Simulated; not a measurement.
**Formation energy of AuCu3-type ZrIr3**

Method: PBEsol, scalar-relativistic; no spin polarisation; PAW, 420 eV, Γ-centred 8×8×8 mesh, 0.05 eV Gaussian smearing. The datasets are the program's generated set soft_2.

The start was a prototype's sites filled with these elements; the Crystallography Open Database holds the compound in this structure.

It takes space group Pm-3m (No. 221, cubic). Conventional cell: a = 3.933 Å, b = 3.933 Å, c = 3.933 Å, α = 90.00°, β = 90.00°, γ = 90.00°. Zr (site symmetry m-3m) has 12 Ir at 2.78 Å as nearest neighbours. Ir (site symmetry 4/mmm) has 4 Zr at 2.78 Å and 8 Ir at 2.78 Å as nearest neighbours. (Shells end 15 % past the nearest neighbour.)

The elements were computed in their standard states with the same datasets, cutoff and functional. Absolute energies hang on the potentials; compare differences alone.

Energy of the relaxed cell (4 atoms, smearing extrapolated to zero): -39528.689 eV. Elements, in eV/atom: Zr -4128.636, Ir -11799.036.

Question: What is the formation energy?

Answer: [-39528.689 − (1 × -4128.636 + 3 × -11799.036)] / 4 = -0.74 eV/atom, or -71 kJ per mole of atoms.

The value is for 0 K, without zero-point energy. A negative value shows stability against the elements alone, not against other compounds or structures.

The calculation's cell holds 63 valence electrons, an odd number. Without magnetic order each band takes two, so one stays part-filled and the crystal must be a metal. (Only strong correlation, outside this picture, could make a Mott insulator of it.)

For elements this heavy, spin–orbit coupling would shift levels and gaps; it isn't included here.

The PBEsol single point behind this (4 atoms in its input) took 12 s of wall time on 4 threads (processor not recorded). The program was a development build.
